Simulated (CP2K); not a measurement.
Write the native input for CP2K 2026.2 that does the following.

```
Task                                : single point
Functional                          : PBE
Potentials or basis                 : POTENTIAL_UZH Cu GTH-PBE-q11, O GTH-PBE-q6; TZVP-MOLOPT-PBE-GTH basis
Density cutoff                      : 8163 eV
k mesh                              : 8 × 8 × 6
Occupations                         : fermi-dirac, width 0.05 eV
Spin                                : no spin polarisation
SCF solver                          : diagonalisation with k points
Quickstep method                    : GPW
EPS_DEFAULT                         : 1.0E-10
EPS_SCF                             : 1.0E-6
MAX_SCF                             : 100
SCF_GUESS                           : ATOMIC
k points reduced by the point group : yes
Mesh centred on Gamma               : yes
CHOLESKY                            : OFF
EPS_EIGVAL                          : 1.0E-7
MIXING METHOD                       : BROYDEN_MIXING
MIXING ALPHA                        : 0.4
NBUFFER                             : 8
NGRIDS                              : 5
Basis sets                          : Cu TZVP-MOLOPT-PBE-GTH-q11, O TZVP-MOLOPT-PBE-GTH-q6
Potentials                          : Cu GTH-PBE-q11 of POTENTIAL_UZH, O GTH-PBE-q6 of POTENTIAL_UZH
ADDED_MOS                           : [20]
MPI ranks                           : 2
REL_CUTOFF (Ry)                     : 60 Ry
MIXING BETA (1/bohr)                : 1.5 1/bohr
CUTOFF of the grids                 : 600 Ry
```

The system is CuO.

```xyz
4
Lattice="3.1755 0.0000 0.0000 0.0000 3.1755 0.0000 0.0000 0.0000 4.6495" Properties=species:S:1:pos:R:3 pbc="T T T"
Cu    0.0000    0.0000    0.0000
Cu    1.5877    1.5877    0.0000
O     1.5877    0.0000    1.2414
O     0.0000    1.5877    3.4081
```

The cell was built by a generator and needn't be a form met in nature.

These files were run (other wordings do the same):

cuo_scf.inp

```
&GLOBAL
  PROJECT cuo_scf
  RUN_TYPE ENERGY_FORCE
  PRINT_LEVEL LOW
&END GLOBAL
&FORCE_EVAL
  METHOD QS
  STRESS_TENSOR ANALYTICAL
  &DFT
    BASIS_SET_FILE_NAME BASIS_MOLOPT_UZH
    POTENTIAL_FILE_NAME POTENTIAL_UZH
    &MGRID
      CUTOFF 600
      REL_CUTOFF 60
      NGRIDS 5
    &END MGRID
    &QS
      METHOD GPW
      EPS_DEFAULT 1.0E-10
    &END QS
    &KPOINTS
      SCHEME MONKHORST-PACK 8 8 6
      GAMMA_CENTERED T
      SYMMETRY T
      SYMMETRY_BACKEND SPGLIB
    &END KPOINTS
    &SCF
      SCF_GUESS ATOMIC
      EPS_SCF 1.0E-6
      MAX_SCF 100
      ADDED_MOS 20
      CHOLESKY OFF
      EPS_EIGVAL 1.0E-7
      &DIAGONALIZATION ON
        ALGORITHM STANDARD
      &END DIAGONALIZATION
      &MIXING ON
        METHOD BROYDEN_MIXING
        ALPHA 0.4
        BETA 1.5
        NBUFFER 8
      &END MIXING
      &SMEAR ON
        METHOD FERMI_DIRAC
        ELECTRONIC_TEMPERATURE 580.23
      &END SMEAR
    &END SCF
    &XC
      &XC_FUNCTIONAL PBE
      &END XC_FUNCTIONAL
    &END XC
    &PRINT
      &KPOINTS ON
      &END KPOINTS
      &MULLIKEN ON
      &END MULLIKEN
      &MO ON
        ENERGIES T
        OCCUPATION_NUMBERS T
        &EACH
          QS_SCF 0
        &END EACH
        ADD_LAST NUMERIC
      &END MO
      &LOWDIN ON
      &END LOWDIN
      &HIRSHFELD ON
        SHAPE_FUNCTION DENSITY
      &END HIRSHFELD
    &END PRINT
  &END DFT
  &SUBSYS
    &CELL
      A 3.1754955000 0.0000000000 0.0000000000
      B 0.0000000000 3.1754955000 0.0000000000
      C 0.0000000000 0.0000000000 4.6495318700
      PERIODIC XYZ
    &END CELL
    &COORD
      SCALED
      Cu  0.0000000000 0.0000000000 0.0000000000
      Cu  0.5000000000 0.5000000000 0.0000000000
      O   0.5000000000 0.0000000000 0.2670000000
      O   0.0000000000 0.5000000000 0.7330000000
    &END COORD
    &KIND Cu
      BASIS_SET TZVP-MOLOPT-PBE-GTH-q11
      POTENTIAL GTH-PBE-q11
    &END KIND
    &KIND O
      BASIS_SET TZVP-MOLOPT-PBE-GTH-q6
      POTENTIAL GTH-PBE-q6
    &END KIND
    &PRINT
      &ATOMIC_COORDINATES ON
      &END ATOMIC_COORDINATES
      &CELL ON
      &END CELL
      &SYMMETRY ON
      &END SYMMETRY
    &END PRINT
  &END SUBSYS
  &PRINT
    &FORCES ON
    &END FORCES
    &STRESS_TENSOR ON
    &END STRESS_TENSOR
  &END PRINT
&END FORCE_EVAL
```

Potentials or basis: POTENTIAL_UZH Cu GTH-PBE-q11, O GTH-PBE-q6; TZVP-MOLOPT-PBE-GTH basis.

Run with:

```console
$ OMP_NUM_THREADS=1 mpirun -n 2 cp2k.psmp -i cuo_scf.inp -o cuo_scf.out
```

It gave:

| Quantity | Value |
| --- | --- |
| Pressure | 19.6 GPa |
| Largest force | 0.720 eV/Å |
| Band gap on the k mesh | none (metal or under the smearing width) |
| Mulliken charges | Cu +0.60; O -0.60 e |
| Hirshfeld charges | Cu +0.15; O -0.15 e |

Caveat: Mulliken charges move with the basis; so large a pressure means that the cell lies far from this level's equilibrium, or that cutoff or potentials fall short; the basis of atomic orbitals isn't converged, which shifts pressures, moduli and gaps; the run has no spin polarisation; semilocal functionals often make such compounds metallic where correlation or magnetic order opens a gap, which also shifts bond lengths.

Wall time 92 s on 2 MPI ranks on Arm Neoverse V1, with other jobs on the host.
